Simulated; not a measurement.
# Pressure against volume in SrAlO

It was reached by relaxing an invented guess, and it needn't be the stable form of this composition.

Method: DFT PBE, scalar-relativistic, plane waves, PAW. Settings of the last relaxation (12-atom cell): 420 eV, 4×8×6 k points, Gaussian smearing of 0.10 eV, no spin polarisation.

```
Sr Al O
1.0
     9.13286    0.00000    0.00000
     0.00000    4.42837    0.00000
     0.00000    0.00000    7.02987
Sr Al O
4 4 4
Direct
  0.36087 0.75000 0.61305
  0.13913 0.25000 0.11305
  0.86087 0.75000 0.88695
  0.63913 0.25000 0.38695
  0.46990 0.75000 0.09195
  0.03010 0.25000 0.59195
  0.96990 0.75000 0.40805
  0.53010 0.25000 0.90805
  0.51869 0.75000 0.33727
  0.98131 0.25000 0.83727
  0.01869 0.75000 0.16273
  0.48131 0.25000 0.66273
```

The cell was set to several volumes, with shape and atoms relaxed at each where symmetry leaves them free. Pressure is positive in compression, and energies count from the lowest row. No row has a gap on its mesh.

```
row  V (Å³/atom)  P (GPa)  ΔE (meV/atom)
  1       20.850     5.29           43.6
  2       21.560     3.80           23.7
  3       22.271        ?              ?
  4       22.982     1.09            2.4
  5       23.693     0.00            0.0
  6       24.404    -0.92            2.0
  7       25.114    -1.65            7.7
  8       26.062    -2.38           19.6
```

Question: Find B = −V·ΔP/ΔV from rows 4 and 6 and from rows 1 and 2, and from the two its slope B′ and its value B0 at zero pressure.

Answer: Rows 4 and 6 give −(22.982 + 24.404)/2 × (-0.92 − (1.09))/(24.404 − 22.982) = 33.5 GPa at a mean pressure of 0.09 GPa. Rows 1 and 2 give −(20.850 + 21.560)/2 × (3.80 − (5.29))/(21.560 − 20.850) = 44.5 GPa at a mean pressure of 4.54 GPa. So B′ = (44.5 − 33.5)/(4.54 − (0.09)) = 2.47 and B0 = 33.5 − 2.47 × (0.09) = 33.3 GPa. A third-order Birch–Murnaghan fit to all the energies gives B0 = 32.1 GPa and B′ = 4.2.

Question: Estimate the pressure and energy of row 3.

Answer: From row 5, V0 = 23.693 × (1 + (0.00)/33.3) = 23.693 Å³/atom. Murnaghan's form P = (B0/B′)·[(V0/V)^B′ − 1] gives (33.3/2.47) × [(23.693/22.271)^2.47 − 1] = 2.23 GPa; the computed pressure is 2.37 GPa, so the estimate is off by -0.14 GPa. The work of compression from row 4, with the mean of the two pressures, gives ΔE = 2.4 + (2.23 + 1.09)/2 × (22.982 − 22.271)/160.2 × 1000 = 9.8 meV/atom (1 eV/Å³ = 160.2 GPa); the computed value is 10.0 meV/atom.

All volumes keep the k mesh of the relaxed cell. A later test with randomly moved atoms came back to the same energy, though modes that don't fit the test's cell weren't probed.

Run times: 9 of the runs behind this (inputs of 12 atoms; 1 unconverged or failed) lasted 94 s to 5.5 min of wall time each (median 3.3 min), on one thread of Intel Xeon 6975P-C (Granite Rapids). Of these: PBE fixed-volume relaxation (7 runs), 3.1 to 4.2 min each; PBE cell relaxation, 5.5 min. Launch command: `dft run input.yaml --threads 1 --pin off --max-ram 2560MiB --backend cpu --events-out ev --progress --plain --runs-dir out`. This isn't a like-for-like benchmark. The hosts were shared, and the program was a development build.
